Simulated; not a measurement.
The system is AlCl.

```xyz
2
Lattice="0.0000 2.8486 2.8486 2.8486 0.0000 2.8486 2.8486 2.8486 0.0000" Properties=species:S:1:pos:R:3 pbc="T T T"
Al    2.8486    2.8486    2.8486
Cl    0.0000    0.0000    0.0000
```

The cell was built by a generator and needn't be a form met in nature.

| Quantity | Value |
| --- | --- |
| Program | unnamed code |
| Task | relaxation of cell and atoms |
| Functional | PBEsol |
| Potentials or basis | built-in PAW |
| Cutoff | 420 eV (not typed: the program's choice for these potentials) |
| k mesh | 8 × 8 × 8 |
| Occupations | fermi-dirac, width 0.05 eV |
| Spin | no spin polarisation |

At the start: volume 23.12 Å³/atom.

How do energy, volume and symmetry change on relaxing?

It ends after 5 steps and the volume is 25.98 Å³/atom (+12.4 %); space group Fm-3m (No. 225, to 0.05 Å).

Step by step:
| step | energy change (eV) | largest force (eV/Å) | volume (Å³) |
| --- | --- | --- | --- |
| 1 | 0.0000 | 0.0000 | 46.23 |
| 2 | -0.0508 | 0.0000 | 50.48 |
| 3 | -0.0536 | 0.0000 | 51.64 |
| 4 | -0.0537 | 0.0000 | 51.96 |
| 5 | -0.0542 | 0.0000 | 51.96 |

Final structure:
```
Al Cl
1.0
     0.00000    2.96174    2.96174
     2.96174    0.00000    2.96174
     2.96174    2.96174    0.00000
Al Cl
1 1
Direct
  0.50000 0.50000 0.50000
  0.00000 0.00000 0.00000
```

Caveat: the plane-wave basis is chosen anew once the cell has moved, so the energies of steps on either side of that aren't comparable; the PAW data sets come from PBE, with cores solved anew for the run's functional, which leaves a small shift of forces and pressure.

Time and hardware: the PBEsol cell relaxation behind this (2 atoms in its input) took 4 s of wall time on 2 threads of Arm Neoverse V1, with a peak memory of 0.3 GiB. The command was `dft run input.yaml --threads 2 --pin off --max-ram 5632MiB --backend cpu --events-out ev --progress --plain --runs-dir out`. The host was shared with other jobs. The program was a development build.
